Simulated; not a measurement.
**ThTi2O6 — ⁴⁷Ti NMR of the central transition**

Cell: a structure deposited in the COD, its atoms then relaxed with PBE in this cell.

```cif
data_ThTi2O6
_symmetry_space_group_name_H-M 'C2/c'
_symmetry_Int_Tables_number 15
_cell_length_a 10.7990
_cell_length_b 8.5700
_cell_length_c 5.1920
_cell_angle_alpha 90.000
_cell_angle_beta 115.290
_cell_angle_gamma 90.000
loop_
_atom_site_label
_atom_site_type_symbol
_atom_site_symmetry_multiplicity
_atom_site_Wyckoff_symbol
_atom_site_fract_x
_atom_site_fract_y
_atom_site_fract_z
Th Th 4 e 0.5000 0.6884 0.7500
Ti Ti 8 f 0.2705 0.0819 0.5623
O7 O 8 f 0.3622 0.0903 0.9718
O11 O 8 f 0.8636 0.9591 0.8455
O15 O 8 f 0.6395 0.7581 0.5308
```

One atom of each set is listed; the run and its k-mesh use a cell of 18 atoms with edges of 6.89, 6.89, 5.19 Å.

All values are calculated (DFT, PBEsol, plane waves and PAW, scalar-relativistic, 420 eV cutoff, Γ-centred 4×4×5 k-points, Fermi–Dirac smearing 0.02 eV), not measured.

⁴⁷Ti has I = 5/2 and Q = 302.0 mb (Pyykkö 2018); at 35.2 T its Larmor frequency is ν₀ = 84.6 MHz. Only the quadrupole interaction is simulated: positions count from each site's isotropic chemical shift, and shift anisotropy, dipolar and J coupling are left out.

Simulated pattern of one Ti site (static powder, Gaussian broadening 10 kHz):

offset (kHz), height and a bar:
```
   -211.5          0 
   -197.3         12 ###
   -183.1         32 ##########
   -169.0         34 ##########
   -154.8         36 ###########
   -140.7         38 ###########
   -126.5         40 ############
   -112.3         42 #############
    -98.2         45 ##############
    -84.0         49 ###############
    -69.9         54 ################
    -55.7         61 ##################
    -41.6         71 #####################
    -27.4         95 ############################
    -13.2         93 ############################
      0.9         88 ##########################
     15.1        100 ##############################
     29.2         75 ######################
     43.4         40 ############
     57.6         34 ##########
     71.7         31 #########
     85.9         28 #########
    100.0         10 ###
    114.2          0
```

(1) Which |C_Q| and η does the pattern imply?

Answers

(1) The pattern spans 293 kHz before broadening and its centre of gravity is at -39.5 kHz, which fixes P_Q; the places of the horns and steps fix η. That gives P_Q = 23.6 MHz, |C_Q| = 21.5 MHz and η = 0.79. The sign of C_Q can't be read from the pattern.

The run took 39 s of wall time (39 s of CPU time) and 0.95 GiB at its peak, on 1 thread of Intel Xeon Platinum 8559C (Emerald Rapids) (x86_64; 90 cores open to the job, memory cap 3.0 GiB, no GPU), a shared host with a load of 0.7 a core.
